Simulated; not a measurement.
Start of a relaxation of Sn2Te:

```xyz
6
Lattice="0.0000 4.9611 5.2651 2.8532 0.0000 5.2651 2.8532 4.9611 0.0000" Properties=species:S:1:pos:R:3 pbc="T T T"
Sn    1.4266    0.7938    2.6326
Sn    1.4266    4.1673    2.6326
Sn    2.8532    1.6868    5.2651
Sn    2.8532    8.2355    5.2651
Te    4.2797    7.4417    7.8977
Te    2.8532    4.9611    5.2651
```

These are results of an electronic-structure code, DFT PBE, scalar-relativistic, plane waves, PAW, not measurements. Cutoff 420 eV, Gaussian smearing, Γ-centred meshes. Cell and atoms relax first on a coarse mesh, the cell is then made exact in the group found at 0.06 to 0.08 Å, and last on a converged mesh; the steps can't lower the symmetry of their start. No spin polarisation.

A guess keeps its type if space group and coordination stay and the shape of the cell changes little (axis ratios within about 15 %, angles within 6°); the volume may change.

Problem. Will the relaxed cell still be of the starting type?

Solution. It doesn't keep its type. The symmetry goes from Fddd (No. 70) to I4_1/amd (No. 141). The volume per atom grows by 24.4 %, from 24.8 to 30.9 Å³. The shortest distance goes from 3.10 Å (Sn–Te) to 3.16 Å (Sn–Te). Counting neighbours within 15 % of an atom's shortest distance, the start has Sn 10, Te 10 and the end Sn 6, Te 6. In detail, at the end Sn has 3 Te at 3.16–3.18 Å, 2 Sn at 3.23 Å, 1 Sn at 3.45 Å and 4 Sn at 3.93 Å; Te is surrounded by 6 Sn at 3.16–3.18 Å.

```
Sn Te
1.0
    -3.07398    3.07398    4.90402
     3.07398   -3.07398    4.90402
     3.07398    3.07398   -4.90402
Sn Te
4 2
Direct
  0.82434 0.82434 0.00000
  0.17566 0.17566 0.00000
  0.92566 0.42566 0.50000
  0.57434 0.07434 0.50000
  0.50000 0.50000 0.00000
  0.25000 0.75000 0.50000
```

Formation energies are uncorrected and refer to the elements' standard structures at the same level. The references include grey tin.

Problem. At what energy does it end?

Solution. −0.07 eV/atom.

The last run used a 6×6×6 mesh for its 6-atom cell and Gaussian smearing of 0.10 eV. The end has Fddd (No. 70) at a tolerance of 0.01 Å; the cell shown is made exact in the group found at 0.05 Å. These runs have no spin–orbit coupling, which can matter for Te. The reference form of Te is held partly by dispersion forces, which this level lacks. Symmetry constrained the relaxation, so the result can be a saddle point. Another cell of the same search, in Cm, lies 78 meV/atom lower, so this cell isn't the stable form at this level.

Time and hardware: 3 of the runs behind this (PBE cell relaxation; inputs of 6 to 9 atoms) needed 29 s to 5.2 min of wall time each, on one thread of Intel Xeon 6975P-C (Granite Rapids). Launch command: `dft run input.yaml --threads 1 --pin off --max-ram 2560MiB --backend cpu --events-out ev --progress --plain --runs-dir out`. The hosts were shared, and the program was a development build.
